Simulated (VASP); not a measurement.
# CuO (F-43m) in VASP: equation of state

How stiff is CuO in PBE, and what volume does it want? The cell is scaled to several volumes.

Program: VASP 6.6.1. These are calculated values, not measurements. Logs are shortened: lines on timing, memory, paths and dates and some standing lists are left out, and cuts for length are marked.

**1. The structure**

Symmetry: F-43m, No. 216, cubic system. The conventional cell has a = 4.655 Å, b = 4.655 Å, c = 4.655 Å, α = 90.00°, β = 90.00°, γ = 90.00°. Cu (site symmetry -43m) is surrounded by 4 O at 2.02 Å. O (site symmetry -43m) is surrounded by 4 Cu at 2.02 Å.

Measurements of this composition are mostly on another form, of space group No. 15.

**2. Equation of state, PBE, 11.85 Å³/atom (volume scaled by 0.94)**

INCAR reads:

```
SYSTEM = CuO
  PREC = Accurate
  ENCUT = 520
  EDIFF = 1E-7
  ISMEAR = -1
  SIGMA = 0.05
  LREAL = .FALSE.
  LASPH = .TRUE.
  NELM = 60
  ALGO = Normal
  ISIF = 2
  LWAVE = .FALSE.
  LCHARG = .FALSE.
  GGA = PE
  NBANDS = 16
```

KPOINTS reads:

```
Automatic mesh
0
G
  10 10 10
  0 0 0
```

POSCAR reads:

```
CuO
1.0
    0.0000000000      2.2797444458      2.2797444458
    2.2797444458      0.0000000000      2.2797444458
    2.2797444458      2.2797444458      0.0000000000
Cu O
1 1
Direct
    0.0000000000      0.0000000000      0.0000000000
    0.2500000000      0.2500000000      0.2500000000
```

Potentials or basis: VASP PAW PBE potentials, release 64 (Cu, O).

The run is started by

```console
$ cat potpaw_PBE.64/Cu/POTCAR potpaw_PBE.64/O/POTCAR > POTCAR
$ mpirun -np 1 vasp_std > vasp.out
```

OUTCAR:

```text
SYSTEM = CuO
   PREC = Accurate
   ENCUT = 520
   EDIFF = 1E-7
   ISMEAR = -1
   LREAL = .FALSE.
   LASPH = .TRUE.
   NELM = 60
   ISIF = 2
   GGA = PE

 Found     47 irreducible k-points:

 Following reciprocal coordinates:
            Coordinates               Weight
  0.000000  0.000000  0.000000      1.000000
  0.100000  0.000000  0.000000      8.000000
  0.200000  0.000000  0.000000      8.000000
  0.300000  0.000000  0.000000      8.000000
  0.400000  0.000000  0.000000      8.000000
  0.500000  0.000000  0.000000      4.000000
   k-points           NKPTS =     47   k-points in BZ     NKDIM =     47   number of bands    NBANDS=     16
   number of dos      NEDOS =    301   number of ions     NIONS =      2
   total plane-waves  NPLWV =  13824
   dimension x,y,z NGX =    24 NGY =   24 NGZ =   24
   dimension x,y,z NGXF=    48 NGYF=   48 NGZF=   48
   ions per type =               1   1
   NGX,Y,Z   is equivalent  to a cutoff of  12.38, 12.38, 12.38 a.u.
   NGXF,Y,Z  is equivalent  to a cutoff of  24.75, 24.75, 24.75 a.u.
 SYSTEM =  CuO
   PREC   = accura    normal or accurate (medium, high low for compatibility)
   ISTART =      0    job   : 0-new  1-cont  2-samecut
   ICHARG =      2    charge: 1-file 2-atom 10-const
   ISPIN  =      1    spin polarized calculation?
   LNONCOLLINEAR =      F non collinear calculations
   LSORBIT =      F    spin-orbit coupling
   LASPH  =      T    aspherical Exc in radial PAW
   ENCUT  =  520.0 eV  38.22 Ry    6.18 a.u.   5.99  5.99  5.99*2*pi/ulx,y,z
   NELM   =     60;   NELMIN=  2; NELMDL= -5     # of ELM steps
   EDIFF  = 0.1E-06   stopping-criterion for ELM
   LREAL  =      F    real-space projection
   EDIFFG = 0.1E-05   stopping-criterion for IOM
   NSW    =      0    number of steps for IOM
   IBRION =     -1    ionic relax: 0-MD 1-quasi-New 2-CG
   NFREE  =      0    steps in history (QN), initial steepest desc. (CG)
   ISIF   =      2    stress and relaxation
   ISYM   =      2    0-nonsym 1-usesym 2-fastsym
   POTIM  = 0.5000    time-step for ionic-motion
   TEBEG  =    0.0;   TEEND  =   0.0 temperature during run
   PSTRESS=    0.0 pullay stress
   NELECT =      17.0000    total number of electrons
   NUPDOWN=      -1.0000    fix difference up-down
   EMIN   =  10.00;   EMAX   =-10.00  energy-range for DOS
   EFERMI =   0.00;   METHOD = LEGACY
   ISMEAR =    -1;   SIGMA  =   0.05  broadening in eV -4-tet -1-fermi 0-gaus
   EFERMI_NEDOS =   21; number of points for ismear=-14 and -15
   IALGO  =     38    algorithm
   IMIX   =      4    mixing-type and parameters
     AMIX     =   0.40;   BMIX     =  1.00
     AMIX_MAG =   1.60;   BMIX_MAG =  1.00
  volume/ion in A,a.u.               =      11.85        79.96
  Fermi-wavevector in a.u.,A,eV,Ry     =   1.465531  2.769452 29.222331  2.147781
  Thomas-Fermi vector in A             =   2.581377
   LORBIT       =      0    0 simple, 1 ext, 2 COOP (PROOUT), +10 PAW based schemes
   GGA     = PE    functional components
[... 5 lines left out ...]
 non-spin polarized calculation
  energy-cutoff  :      520.00
  volume of cell :       23.70
 maximum number of plane-waves:       648
   NGX = 11   NGY = 11   NGZ = 11

 number of electron      17.0000016 magnetization

 Free energy of the ion-electron system (eV)
  ---------------------------------------------------
  ext. energy  EPLUGINS =         0.00000000
  ---------------------------------------------------
  free energy    TOTEN  =        -9.56329639 eV

  energy without entropy =       -9.54087221  energy(sigma->0) =       -9.55208430

 E-fermi :   3.7365     XC(G=0): -10.9076

 val. band max:        3.7258982254   @ k =   0.5000   0.0000   0.0000
 cond. band min:       3.7426685580   @ k =   0.3000   0.2000   0.0000
 fundamental gap:      0.0167703327
 Fermi energy:         3.7365461911

 k-point     1 :       0.0000    0.0000    0.0000
  band No.  band energies     occupation
      1     -14.9689      2.00000
      2      -0.9948      2.00000
      3      -0.9948      2.00000
      4      -0.9948      2.00000
      5       1.7622      2.00000
      6       1.7622      2.00000
      7       4.5151      0.00000
      8       4.5151      0.00000
      9       4.5151      0.00000
     10       4.7006      0.00000
     11      17.9672      0.00000
     12      17.9672      0.00000
     13      17.9672      0.00000
     14      24.6005      0.00000
     15      24.6115      0.00000
     16      24.6115      0.00000

 k-point     2 :       0.1000    0.0000    0.0000
  band No.  band energies     occupation
      1     -14.9129      2.00000
      2      -1.1497      2.00000
      3      -0.9651      2.00000
      4      -0.9651      2.00000
      5       1.7526      2.00000
      6       1.7526      2.00000
      7       4.0092      0.00854
      8       4.4527      0.00000
      9       4.4527      0.00000
     10       5.4026      0.00000
     11      17.0620      0.00000
     12      18.0513      0.00000
     13      18.0513      0.00000
     14      23.4250      0.00000
     15      23.8335      0.00000
     16      23.8335      0.00000

 k-point     3 :       0.2000    0.0000    0.0000
  band No.  band energies     occupation
      1     -14.7627      2.00000
      2      -1.4871      2.00000
      3      -0.8901      2.00000
      4      -0.8901      2.00000
      5       1.7426      2.00000
      6       1.7426      2.00000
      7       3.3906      1.99802
      8       4.2805      0.00004
      9       4.2805      0.00004
     10       6.5079      0.00000
     11      15.3278      0.00000
     12      18.1372      0.00000
     13      18.1372      0.00000
     14      22.4718      0.00000
     15      23.2343      0.00000
     16      23.2343      0.00000

 k-point     4 :       0.3000    0.0000    0.0000
  band No.  band energies     occupation
      1     -14.5710      2.00000
      2      -1.8031      2.00000
      3      -0.8055      2.00000
      4      -0.8055      2.00000
      5       1.7683      2.00000
      6       1.7683      2.00000
      7       2.7250      2.00000
      8       4.0435      0.00430
      9       4.0435      0.00430
     10       7.8087      0.00000
     11      13.6636      0.00000
     12      17.9793      0.00000
     13      17.9793      0.00000
     14      21.8687      0.00000
     15      23.5747      0.00000
     16      23.5747      0.00000

 k-point     5 :       0.4000    0.0000    0.0000
  band No.  band energies     occupation
      1     -14.4106      2.00000
      2      -1.9930      2.00000
      3      -0.7457      2.00000
      4      -0.7457      2.00000
      5       1.8321      2.00000
      6       1.8321      2.00000
      7       2.1823      2.00000
      8       3.8215      0.30909
      9       3.8215      0.30909
     10       9.0782      0.00000
     11      12.3061      0.00000
     12      17.7100      0.00000
     13      17.7100      0.00000
     14      21.5870      0.00000
     15      24.5251      0.00000
     16      24.5251      0.00000

 k-point     6 :       0.5000    0.0000    0.0000
  band No.  band energies     occupation
      1     -14.3481      2.00000
      2      -2.0511      2.00000
      3      -0.7253      2.00000
      4      -0.7253      2.00000
      5       1.8707      2.00000
      6       1.8707      2.00000
      7       1.9695      2.00000
      8       3.7259      1.10609
      9       3.7259      1.10608
     10       9.8077      0.00000
     11      11.5796      0.00000
     12      17.5896      0.00000
     13      17.5896      0.00000
     14      21.5158      0.00000
     15      25.1098      0.00000
     16      25.1098      0.00000

 [... further k-points ...]

------------------------ aborting loop because EDIFF is reached ----------------------------------------

  FORCE on cell =-STRESS in cart. coord.  units (eV):
  Direction    XX          YY          ZZ          XY          YZ          ZX
  --------------------------------------------------------------------------------------
  -------------------------------------------------------------------------------------
  Total       -0.3577693     -0.3577693     -0.3577693     -0.0000000      0.0000000     -0.0000000
  in kB      -24.1894043    -24.1894043    -24.1894043     -0.0000000      0.0000000     -0.0000000
  external PRESSURE =     -24.1894043 kB  Pullay stress =       0.0000000 kB

 VOLUME and BASIS-vectors are now :
 -----------------------------------------------------------------------------
  energy-cutoff  :      520.00
  volume of cell :       23.70
      direct lattice vectors                 reciprocal lattice vectors
     0.000000000  2.279744446  2.279744446    -0.219322828  0.219322828  0.219322828
     2.279744446  0.000000000  2.279744446     0.219322828 -0.219322828  0.219322828
     2.279744446  2.279744446  0.000000000     0.219322828  0.219322828 -0.219322828

 POSITION                                       TOTAL-FORCE (eV/Angst)
 -----------------------------------------------------------------------------------
      0.00000      0.00000      0.00000        -0.000000     -0.000000     -0.000000
      1.13987      1.13987      1.13987         0.000000      0.000000      0.000000
 -----------------------------------------------------------------------------------
    total drift:                                0.000001      0.000001      0.000001

  FREE ENERGIE OF THE ION-ELECTRON SYSTEM (eV)
  ---------------------------------------------------
  free  energy   TOTEN  =        -9.5632963924 eV

  energy  without entropy=       -9.5408722080  energy(sigma->0) =       -9.55208430
```

Run time: 8.4 s. Hardware: 1 thread of Intel Xeon 6975P-C (Granite Rapids), shared host; peak memory 0.14 GiB.

What came out:

```yaml
Free_energy: -9.5633 eV
Pressure: -2.4 GPa
Band_gap_on_the_k_mesh: none (metal or under the smearing width)
```

Caveat: an odd number of electrons without spin polarisation forces a metal; a magnetic or distorted state may lie lower; the run has no spin polarisation; semilocal functionals often make such compounds metallic where correlation or magnetic order opens a gap, which also shifts bond lengths.

**3. Equation of state, PBE, 12.10 Å³/atom (volume scaled by 0.96)**

INCAR reads:

```
SYSTEM = CuO
PREC = Accurate ; ENCUT = 520
EDIFF = 1E-7 ; ISMEAR = -1
SIGMA = 0.05 ; LREAL = .False.
LASPH = .True. ; NELM = 80
ALGO = Normal ; ISIF = 2
LWAVE = .False. ; LCHARG = .False.
GGA = PE ; NBANDS = 16
```

KPOINTS reads:

```
Automatic mesh
0
Gamma
  10 10 10
  0 0 0
```

POSCAR reads:

```
CuO
1.0
    0.0000000000      2.2957995131      2.2957995131
    2.2957995131      0.0000000000      2.2957995131
    2.2957995131      2.2957995131      0.0000000000
Cu O
1 1
Direct
    0.0000000000      0.0000000000      0.0000000000
    0.2500000000      0.2500000000      0.2500000000
```

Potentials or basis: VASP PAW PBE potentials, release 64 (Cu, O).

The run is started by

```console
$ cat potpaw_PBE.64/Cu/POTCAR potpaw_PBE.64/O/POTCAR > POTCAR
$ mpirun -np 1 vasp_std > vasp.out
```

Run time: 8.3 s. Hardware: 1 thread of Intel Xeon 6975P-C (Granite Rapids), shared host; peak memory 0.14 GiB.

The run converged. Its results:

* Free energy: -9.5522 eV
* Pressure: -4.9 GPa
* Band gap on the k mesh: none (metal or under the smearing width)

Caveat: an odd number of electrons without spin polarisation forces a metal; a magnetic or distorted state may lie lower; the run has no spin polarisation; semilocal functionals often make such compounds metallic where correlation or magnetic order opens a gap, which also shifts bond lengths.

**4. Equation of state, PBE, 12.35 Å³/atom (volume scaled by 0.98)**

INCAR reads:

```
ALGO = Normal ; EDIFF = 1E-7
ENCUT = 520 ; GGA = PE
ISIF = 2 ; ISMEAR = -1
LASPH = T ; LCHARG = F
LREAL = F ; LWAVE = F
NBANDS = 16 ; NELM = 60
PREC = Accurate ; SIGMA = 0.05
```

KPOINTS reads:

```
k-points
0
Gamma
  10 10 10
```

POSCAR reads:

```
CuO
1.0
    0.0000000000      2.3116331135      2.3116331135
    2.3116331135      0.0000000000      2.3116331135
    2.3116331135      2.3116331135      0.0000000000
Cu O
1 1
Direct
    0.0000000000      0.0000000000      0.0000000000
    0.2500000000      0.2500000000      0.2500000000
```

The run is started by

```console
$ cat potpaw_PBE.64/Cu/POTCAR potpaw_PBE.64/O/POTCAR > POTCAR
$ mpirun -np 1 vasp_std > vasp.out
```

It took 10 s on 1 thread of Intel Xeon 6975P-C (Granite Rapids), shared host; peak memory 0.14 GiB.

The run converged. Its results:

- Free energy: -9.5338 eV
- Pressure: -7.1 GPa
- Band gap on the k mesh: none (metal or under the smearing width)

Caveat: an odd number of electrons without spin polarisation forces a metal; a magnetic or distorted state may lie lower; the run has no spin polarisation; semilocal functionals often make such compounds metallic where correlation or magnetic order opens a gap, which also shifts bond lengths.

**5. Equation of state, PBE, 12.86 Å³/atom (volume scaled by 1.02)**

INCAR reads:

```
PREC = Accurate
ENCUT = 520
EDIFF = 1E-7
ISMEAR = -1
SIGMA = 0.05
LREAL = F
LASPH = T
NELM = 100
ALGO = Normal
ISIF = 2
LWAVE = F
LCHARG = F
GGA = PE
NBANDS = 16
```

KPOINTS reads:

```
regular mesh
0
Gamma
  10 10 10
```

POSCAR reads:

```
CuO
1.0
    0.0000000000      2.3426654489      2.3426654489
    2.3426654489      0.0000000000      2.3426654489
    2.3426654489      2.3426654489      0.0000000000
Cu O
1 1
Direct
    0.0000000000      0.0000000000      0.0000000000
    0.2500000000      0.2500000000      0.2500000000
```

The run is started by

```console
$ cat potpaw_PBE.64/Cu/POTCAR potpaw_PBE.64/O/POTCAR > POTCAR
$ mpirun -np 1 vasp_std > vasp.out
```

Run time: 16 s. Hardware: 1 thread of Intel Xeon 6975P-C (Granite Rapids), shared host; peak memory 0.16 GiB.

Results (log left out):

- Free energy: -9.4779 eV
- Pressure: -10.8 GPa
- Band gap on the k mesh: none (metal or under the smearing width)

Caveat: an odd number of electrons without spin polarisation forces a metal; a magnetic or distorted state may lie lower; the run has no spin polarisation; semilocal functionals often make such compounds metallic where correlation or magnetic order opens a gap, which also shifts bond lengths.

**6. Equation of state, PBE, 13.11 Å³/atom (volume scaled by 1.04)**

INCAR reads:

```
SYSTEM = CuO
ALGO     = Normal         ! electronic algorithm
EDIFF    = 1E-7           ! SCF threshold, eV
ENCUT    = 520            ! plane-wave cutoff, eV
GGA      = PE             ! functional
ISIF     = 2              ! what is computed and relaxed
ISMEAR   = -1             ! smearing method
LASPH    = .True.         ! aspherical terms in the spheres
LCHARG   = .False.        ! write CHGCAR
LREAL    = .False.        ! projectors in reciprocal space
LWAVE    = .False.        ! write WAVECAR
NBANDS   = 16             ! bands
NELM     = 100            ! most SCF steps
PREC     = Accurate       ! precision mode
SIGMA    = 0.05           ! smearing width, eV
```

KPOINTS reads:

```
k-points
0
Gamma
  10 10 10
  0 0 0
```

POSCAR reads:

```
CuO
1.0
    0.0000000000      2.3578779885      2.3578779885
    2.3578779885      0.0000000000      2.3578779885
    2.3578779885      2.3578779885      0.0000000000
Cu O
1 1
Direct
    0.0000000000      0.0000000000      0.0000000000
    0.2500000000      0.2500000000      0.2500000000
```

Potentials or basis: VASP PAW PBE potentials, release 64 (Cu, O).

The run is started by

```console
$ cat potpaw_PBE.64/Cu/POTCAR potpaw_PBE.64/O/POTCAR > POTCAR
$ mpirun -np 1 vasp_std > vasp.out
```

Wall time 17 s (1 thread of Intel Xeon 6975P-C (Granite Rapids), shared host); peak memory 0.16 GiB.

It converged, with:

```yaml
Free_energy: -9.4419 eV
Pressure: -12.4 GPa
Band_gap_on_the_k_mesh: none (metal or under the smearing width)
```

Caveat: an odd number of electrons without spin polarisation forces a metal; a magnetic or distorted state may lie lower; the run has no spin polarisation; semilocal functionals often make such compounds metallic where correlation or magnetic order opens a gap, which also shifts bond lengths.

**7. Equation of state, PBE, 13.36 Å³/atom (volume scaled by 1.06)**

INCAR reads:

```
  PREC = Accurate
  ENCUT = 520
  EDIFF = 1E-7
  ISMEAR = -1
  SIGMA = 0.05
  LREAL = F
  LASPH = T
  NELM = 80
  ALGO = Normal
  ISIF = 2
  LWAVE = F
  LCHARG = F
  GGA = PE
  NBANDS = 16
```

KPOINTS reads:

```
Automatic mesh
0
Gamma
  10 10 10
```

POSCAR reads:

```
CuO
1.0
    0.0000000000      2.3728967245      2.3728967245
    2.3728967245      0.0000000000      2.3728967245
    2.3728967245      2.3728967245      0.0000000000
Cu O
1 1
Direct
    0.0000000000      0.0000000000      0.0000000000
    0.2500000000      0.2500000000      0.2500000000
```

The run is started by

```console
$ cat potpaw_PBE.64/Cu/POTCAR potpaw_PBE.64/O/POTCAR > POTCAR
$ mpirun -np 1 vasp_std > vasp.out
```

Run time: 14 s. Hardware: 1 thread of Intel Xeon 6975P-C (Granite Rapids), shared host; peak memory 0.16 GiB.

It converged, with:

```
Free energy            : -9.4014 eV
Pressure               : -13.7 GPa
Band gap on the k mesh : none (metal or under the smearing width)
```

Caveat: an odd number of electrons without spin polarisation forces a metal; a magnetic or distorted state may lie lower; the run has no spin polarisation; semilocal functionals often make such compounds metallic where correlation or magnetic order opens a gap, which also shifts bond lengths.

**8. Equation of state, PBE**

Potentials or basis: VASP PAW PBE potentials, release 64 (Cu, O).

No new run: the results of the series are fitted here.

What came out:

* Equilibrium volume: 11.65 Å³/atom (rough: see the caveat)
* Bulk modulus: 136 GPa (rough)

Energy against volume, from the lowest point:
```
volume (Å³/atom)  energy (meV/atom)
          11.848               0.00
          12.100               5.52
          12.353              14.77
          12.605              27.31
          12.857              42.72
          13.109              60.72
          13.361              80.96
```

Caveat: the minimum lies near or beyond the end of the volumes run; the run has no spin polarisation.
